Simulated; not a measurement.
A decomposition energy, worked out: TiW3C4

Method: DFT PBE, scalar-relativistic, plane waves, PAW. All cells share a 420 eV cutoff and Γ-centred k meshes spaced at most about 0.3 Å⁻¹ (about 0.25 or finer for metals, 2π included). No spin polarisation.

The zero of energy is the elements' standard structures at the same level; no fitted shifts are applied.

These are static total energies at zero pressure. These runs have no spin–orbit coupling, which can matter for W. The reference form of C is held partly by dispersion forces, which this level lacks.

A trial structure of TiW3C4 (reached from: Ti and W ordered on rock salt sites; relaxed: space group Pm-3m (No. 221), a = 4.360 Å) has a formation energy of -0.083 eV/atom. At its composition the lowest mixture among the elements and 8 reference phases computed alike (others may be missing) consists of these:

```csv
phase,source,ΔE_f (eV/atom)
TiC (Fm-3m),textbook type,-0.831
WC (P-6m2),Materials Project,-0.145
```

Question: Write the balanced decomposition and find its energy per atom, per formula unit and per mole of formula units.

Answer: Balancing Ti, W and C gives TiW3C4 → TiC + 3 WC. The left side holds 8 atoms, and the products take 2/8 (TiC) and 6/8 (WC) of them. The mixture therefore lies at 2/8 × (-0.831) + 6/8 × (-0.145) = -0.317 eV/atom. The reaction energy is -0.317 − (-0.083) = -0.234 eV/atom. Times 8 atoms that is -1.872 eV per TiW3C4, and times 96.485 it is -181 kJ per mole of TiW3C4. Decomposition is downhill, so the trial structure is unstable against this mixture.
